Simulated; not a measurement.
## MgZn2O3: start and end of a relaxation

This trial cell of MgZn2O3 was written down by chemical analogy (I4/mmm, No. 139). Its size is a guess.

start.xyz

```xyz
6
Lattice="-1.5495 1.5495 6.5788 1.5495 -1.5495 6.5788 1.5495 1.5495 -6.5788" Properties=species:S:1:pos:R:3 pbc="T T T"
Mg    0.0000    0.0000    0.0000
Zn    0.0000    0.0000    4.3859
Zn    0.0000    0.0000    8.7718
O     0.0000    0.0000    6.5788
O     0.0000    0.0000   10.9647
O     0.0000    0.0000    2.1930
```

These are results of DFT PBE, scalar-relativistic, plane waves, PAW, not measurements. Cutoff 420 eV, Gaussian smearing, Γ-centred meshes. Cell and atoms relax first on a coarse mesh, the cell is then made exact in the group found at 0.06 to 0.08 Å, and last on a converged mesh; the steps can't lower the symmetry of their start. No spin polarisation.

end.xyz

```xyz
6
Lattice="-1.5241 1.5241 6.4500 1.5241 -1.5241 6.4500 1.5241 1.5241 -6.4500" Properties=species:S:1:pos:R:3 pbc="T T T"
Mg    0.0000    0.0000    0.0000
Zn    0.0000    0.0000    4.2914
Zn    0.0000    0.0000    8.6086
O     0.0000    0.0000    6.4500
O     0.0000    0.0000   10.7665
O     0.0000    0.0000    2.1335
```

The symmetry stays I4/mmm (No. 139). The volume per atom shrinks by 5.1 %, from 10.5 to 10.0 Å³. The shortest distance goes from 2.19 Å (Mg–O and Zn–O) to 2.13 Å (Mg–O).

For MgZn2O3, the volume per atom is 9.99 Å³. The density is 5.63 g/cm³ and the energy over the elements is −1.746 eV/atom. The gap on the 12×12×12 mesh of the 6-atom cell is 1.44 eV.

Formation energies are uncorrected and refer to the elements' standard structures at the same level (O₂ as a molecule).

The last run used Gaussian smearing of 0.02 eV. Kohn–Sham gaps at this level usually fall short of measured ones. Symmetry constrained the relaxation, so the result can be a saddle point. Another cell of the same search, in Cmc2_1, lies 83 meV/atom lower, so this cell isn't the stable form at this level.

Timing: 3 of the runs behind this (PBE cell relaxation; inputs of 6 to 12 atoms) needed 13 s to 4.8 min of wall time each, on one thread of Intel Xeon Platinum 8259CL (Skylake/Cascade Lake). Launch command: `dft run input.yaml --threads 1 --pin off --max-ram 2560MiB --backend cpu --events-out ev --progress --plain --runs-dir out`. The hosts were shared, and the program was a development build.
